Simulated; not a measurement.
MgZnO2: stable or not

The cell was found from a structure generator's guess, not taken from experiment.

The calculation used DFT PBE, scalar-relativistic, plane waves, PAW. Plane waves to 420 eV, a 12×12×12 mesh through Γ for the 4-atom cell and 0.02 eV Gaussian smearing; no spin polarisation.

```
Mg Zn O
1.0
     1.63441    0.94363    5.29853
    -1.63441    0.94363    5.29853
     0.00000   -1.88726    5.29853
Mg Zn O
1 1 2
Cartesian
  0.0000 0.0000 7.9701
  0.0000 0.0000 15.8817
  0.0000 0.0000 13.8859
  0.0000 0.0000 5.9752
```

The zero of energy is the elements' standard structures at the same level (O₂ as a molecule); no fitted shifts are applied.

Question: These tests were run: energy against the elements; random kick, then relaxation without symmetry; phonons at Γ; elastic tensor. What do they show?

Answer:

| test | result |
| --- | --- |
| energy against the elements | −2.012 eV/atom |
| random kick, then relaxation without symmetry | returns |
| phonons at Γ | lowest optical mode 118 cm⁻¹ |
| elastic tensor | least eigenvalue 21 GPa |

It fails none of these tests. Other phases of the system weren't compared here, so this isn't yet thermodynamic stability. Phonons away from Γ weren't computed.

The kick test ran on a coarse mesh. The run for the phonons used a 12×12×12 k mesh. The run for the elastic tensor used a 12×12×12 k mesh.

Wall-clock times, where recorded: PBE single point (4 atoms), 3.5 s; PBE cell relaxation (4 atoms), 2.3 min; PBE phonon run, 19 min; PBE elastic-constant run (4 atoms), 37 min. They ran on one thread of Intel Xeon at 2.7 GHz. This isn't a like-for-like benchmark. The hosts were shared, so the times are rough. The program was a development build.
